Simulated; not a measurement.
All numbers below come from DFT PBE, scalar-relativistic, plane waves, PAW. Settings: cutoff 420 eV, Γ-centred meshes spaced at most about 0.3 Å⁻¹, and about 0.25 Å⁻¹ or finer for metals (2π included), Gaussian smearing. No spin polarisation.

Temperature and zero-point effects are left out.

Question: Which of these relaxed structures of Ga3P is the lowest in energy?
A.

```cif
data_structure
_symmetry_space_group_name_H-M 'P6_3/mmc'
_symmetry_Int_Tables_number 194
_cell_length_a 3.6655
_cell_length_b 3.6655
_cell_length_c 13.6258
_cell_angle_alpha 90.000
_cell_angle_beta 90.000
_cell_angle_gamma 120.000
_cell_volume 158.54
loop_
_atom_site_label
_atom_site_type_symbol
_atom_site_symmetry_multiplicity
_atom_site_Wyckoff_symbol
_atom_site_fract_x
_atom_site_fract_y
_atom_site_fract_z
_atom_site_occupancy
Ga1 Ga 2 b 0.00000 0.00000 0.25000 1
Ga2 Ga 4 f 0.33333 0.66667 0.89595 1
P1 P 2 a 0.00000 0.00000 0.00000 1
```

B.

```cif
data_structure
_symmetry_space_group_name_H-M 'P6_3/mmc'
_symmetry_Int_Tables_number 194
_cell_length_a 4.5733
_cell_length_b 4.5733
_cell_length_c 8.5674
_cell_angle_alpha 90.000
_cell_angle_beta 90.000
_cell_angle_gamma 120.000
_cell_volume 155.18
loop_
_atom_site_label
_atom_site_type_symbol
_atom_site_symmetry_multiplicity
_atom_site_Wyckoff_symbol
_atom_site_fract_x
_atom_site_fract_y
_atom_site_fract_z
_atom_site_occupancy
Ga1 Ga 2 b 0.00000 0.00000 0.25000 1
Ga2 Ga 4 f 0.33333 0.66667 0.56554 1
P1 P 2 c 0.33333 0.66667 0.25000 1
```

Answer: A. The other, B, lies 200 meV/atom higher. Forms: A P6_3/mmc; B Na3As type, P6_3/mmc. Counting Ga atoms around P (those within 1.25 times the shortest such distance or 1.15 times the sum of covalent radii, 1.27 where that leaves under three; a plus sign parts nearer from farther groups): A has P 6; B has P 5+6. Both come from invented guesses. The lowest form computed isn't among them: it has space group P-4m2 (No. 115), 22.5 Å³/atom and lies 118 meV/atom below the best shown.

Cells relaxed within their symmetry can be saddle points. Some types were kept out of the candidates beforehand, so the set may lack a known form.
